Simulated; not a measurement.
Level of theory: DFT PBE, scalar-relativistic, plane waves, PAW. All cells share a 420 eV cutoff and Γ-centred k meshes spaced at most about 0.3 Å⁻¹ (about 0.25 or finer for metals, 2π included). No spin polarisation in the final relaxations.

These are static total energies at zero pressure.

Two relaxed structures of Al3Cu:

A.

```
CELL_PARAMETERS angstrom
-1.96420 1.96420 3.93666
1.96420 -1.96420 3.93666
1.96420 1.96420 -3.93666
ATOMIC_POSITIONS crystal
Al 0.00000 0.00000 0.00000
Al 0.75000 0.25000 0.50000
Al 0.25000 0.75000 0.50000
Cu 0.50000 0.50000 0.00000
```

B.

```
CELL_PARAMETERS angstrom
2.81747 0.00000 0.00000
-1.40874 2.44000 0.00000
0.00000 0.00000 8.84865
ATOMIC_POSITIONS crystal
Al 0.33333 0.66667 0.00000
Al 0.66667 0.33333 0.26895
Al 0.66667 0.33333 0.73105
Cu 0.33333 0.66667 0.50000
```

Question: Which would you expect to be lower, and how large is the difference?

Answer: A is lower, by 20 meV/atom. A has the TiAl3 (D0_22) type, space group I4/mmm (No. 139), 15.2 Å³/atom and no gap on its mesh; B has Al and Cu ordered on hcp sites, space group P-6m2 (No. 187), 15.2 Å³/atom and no gap. In A, Al on a site of symmetry 4/mmm is surrounded by 4 Cu at 2.78 Å and 8 Al at 2.78 Å; Al on a site of symmetry -4m2 has 8 Al at 2.78 Å and 4 Cu at 2.78 Å; around Cu lie 12 Al at 2.78 Å. In B, around Al on a site of symmetry -6m2 lie 12 Al at 2.82–2.88 Å; around Al on a site of symmetry 3m lie 3 Cu at 2.61 Å and 9 Al at 2.82–2.88 Å; Cu is surrounded by 6 Al at 2.61 Å and 6 Cu at 2.82 Å. Both come from invented guesses. A third cell relaxed alike, in R-3m, lies 15 meV/atom below the lower of the two.

Cells relaxed within their symmetry can be saddle points.

Cost: 3 of the runs behind this (PBE cell relaxation; inputs of 4 atoms) took 49 to 96 s of wall time each, on one thread of Intel Xeon Platinum 8488C (Sapphire Rapids). Launch command: `dft run input.yaml --threads 1 --pin off --max-ram 2560MiB --backend cpu --events-out ev --progress --plain --runs-dir out`. The hosts were shared, so the times are rough. The program was a development build.
